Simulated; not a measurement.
Structure: a 6-atom cell of ZrSnO4 built on the cubic fluorite structure (relaxed group R-3m), at its r2SCAN minimum. Space group R-3m (No. 166), trigonal; conventional cell a = 3.541 Å, c = 18.143 Å, 10.94 Å³ an atom. Zr is surrounded by 8 O at 2.19–2.27 Å; O is surrounded by 3 Sn at 2.18 Å and 1 Zr at 2.27 Å; O is surrounded by 3 Zr at 2.19 Å and 1 Sn at 2.25 Å; Sn is surrounded by 8 O at 2.18–2.25 Å.

The questions ask for values computed with an electronic-structure code on this geometry. Simulation only: non-magnetic, and no claim that this is the phase found in nature.

Given (8×8×8 mesh): The PBE gap is indirect, 2.61 eV (F to Γ), below the direct gap of 2.87 eV at F.

Q: Estimate the gap with PBE+SOC on 8×8×8.

A: With PBE+SOC the valence top lies at F and the conduction bottom at Γ, 2.61 eV higher; the smallest vertical gap, at F, is 2.87 eV. The gap differs by 0.00 eV from PBE's.

Q: How does the gap change from PBE to r2SCAN (8×8×8)?

A: With r2SCAN the valence top lies at F and the conduction bottom at Γ, 3.12 eV higher; the smallest vertical gap, at F, is 3.35 eV. The gap differs by +0.51 eV from PBE's.

Q: Roughly how does the cost of the PBE+SOC run (8×8×8) compare with r2SCAN's (8×8×8)?

A: About 4 times as much (80 core-seconds against 19 core-seconds, on 4 threads of AMD EPYC 7R43 64-Core Processor (Zen 3) (shared host)).

Q: Relaxed again with PBEsol, is the cell stable at the zone centre, and where do its optical modes lie?

A: All optical modes at Γ are real, from 129 to 544 cm⁻¹ without the longitudinal term; this says nothing of other wave vectors. With the long-range field the highest mode reaches 617 cm⁻¹. The program warns that the force constants, and all that is formed from them, aren't settled on this k mesh.

Only the levels marked +SOC include spin-orbit coupling.
